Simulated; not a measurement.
Computed with DFT PBE, scalar-relativistic, plane waves, PAW. All cells share a 420 eV cutoff and Γ-centred k meshes spaced at most about 0.3 Å⁻¹ (about 0.25 or finer for metals, 2π included). Spin is collinear in cells that carry moments; the others ran without spin or lost their moments.

Temperature and zero-point effects are left out.

Compare these two cells of Ni3O, each relaxed at this level.

A. (opposed moments near 0.8 μB on the magnetic atoms, averaged by element; signs in the order of the file + + + − − − 0 0)

```
CELL_PARAMETERS angstrom
2.65156 0.00000 0.00000
-1.32578 2.29632 0.00000
0.00000 0.00000 13.28356
ATOMIC_POSITIONS crystal
Ni 0.66667 0.33333 0.35248
Ni 0.66667 0.33333 0.64752
Ni 0.33333 0.66667 0.50000
Ni 0.33333 0.66667 0.85248
Ni 0.33333 0.66667 0.14752
Ni 0.66667 0.33333 0.00000
O 0.00000 0.00000 0.75000
O 0.00000 0.00000 0.25000
```

B. (no moments)

```
CELL_PARAMETERS angstrom
3.73813 0.00000 0.00000
0.00000 3.73813 0.00000
0.00000 0.00000 3.73813
ATOMIC_POSITIONS crystal
Ni 0.50000 0.00000 0.00000
Ni 0.00000 0.50000 0.00000
Ni 0.00000 0.00000 0.50000
O 0.00000 0.00000 0.00000
```

**Question.** Which is lower in energy, and by how much?

**Answer.** A is lower, by 0.32 eV/atom. A has space group P6_3/mmc (No. 194), 10.1 Å³/atom and no gap on its mesh; B has the anti-ReO3 type, space group Pm-3m (No. 221), 13.1 Å³/atom and no gap. Their magnetic states differ too, which can make part of the margin. The denser one is the lower, and pressure would at first widen the difference. In A, Ni on a site of symmetry 3m has 3 O at 2.05 Å, 3 Ni at 2.49 Å and 6 Ni at 2.65 Å; Ni on a site of symmetry -6m2 has 6 Ni at 2.49 Å and 6 Ni at 2.65 Å; O is surrounded by 6 Ni at 2.05 Å. In B, around Ni lie 2 O at 1.87 Å and 8 Ni at 2.64 Å; around O lie 6 Ni at 1.87 Å. Both come from invented guesses.

No Hubbard U is applied to the 3d shell of Ni. The magnetic state reached may not be the lowest. Cells relaxed within their symmetry can be saddle points. Some candidate types were left out of the draw beforehand, so a known form may be missing.
